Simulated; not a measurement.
What a change of settings does to a run on Cu$_{3}$N

The structure comes from a relaxation in the same program, started in the D03 type, and has space group Fm-3m. Whether it is a known phase or the ground state wasn't checked.

First run: DFT, PBE, all-electron LAPW, scalar-relativistic.

Command: `dft run input.yaml --threads 1 --pin off --max-ram 3072MiB --backend cpu --events-out ev --progress --plain --runs-dir out` The run took about 40 s on 1 thread of a shared machine.

```yaml
crystal:
  lattice:
    - [0.0, 2.7898351882, 2.7898351882]
    - [2.7898351882, 0.0, 2.7898351882]
    - [2.7898351882, 2.7898351882, 0.0]
  atoms:
    - { symbol: "N", position: [0.0, 0.0, 0.0] }
    - { symbol: Cu, position: [0.5, 0.5, 0.5] }
    - { symbol: Cu, position: [0.25, 0.25, 0.25] }
    - { symbol: Cu, position: [0.75, 0.75, 0.75] }
kpoints:
  mp_grid: { grid: [11, 11, 11] }
  band_path:
    path:
      - [0.0, 0.0, 0.0]
      - [0.5, 0.0, 0.5]
      - [0.625, 0.25, 0.625]
      - [0.375, 0.375, 0.75]
      - [0.0, 0.0, 0.0]
      - [0.5, 0.5, 0.5]
      - [0.5, 0.25, 0.75]
      - [0.5, 0.0, 0.5]
    npoints: 14
scf:
  occupations: { method: fermi_dirac, width: 0.05 }
hamiltonian:
  xc: pbe
  pseudopotentials: { kind: all_electron, lapw: { basis_error: 0.001 } }
output:
  forces: true
  stress: true
  eigenvalues: true
  populations: true
  dos: { projected: true, de: 0.2, e_range: [-14, 8] }
```

Result: converged; pressure 0.01 GPa; no gap on the k mesh; 14 SCF iterations.

The input is then changed:

```diff
@@ -23,5 +23,5 @@
     npoints: 14
 scf:
-  occupations: { method: fermi_dirac, width: 0.05 }
+  occupations: { method: methfessel_paxton, width: 0.025 }
 hamiltonian:
   xc: pbe
@@ -32,4 +32,3 @@
   eigenvalues: true
   populations: true
-  dos: { projected: true, de: 0.2, e_range: [-14, 8] }
```

Problem. Predict the outcome of the changed run.

Solution. It converged; energy at zero smearing +0.2 meV/atom from the first run; pressure -0.04 GPa; no gap on the k mesh; 14 SCF iterations.
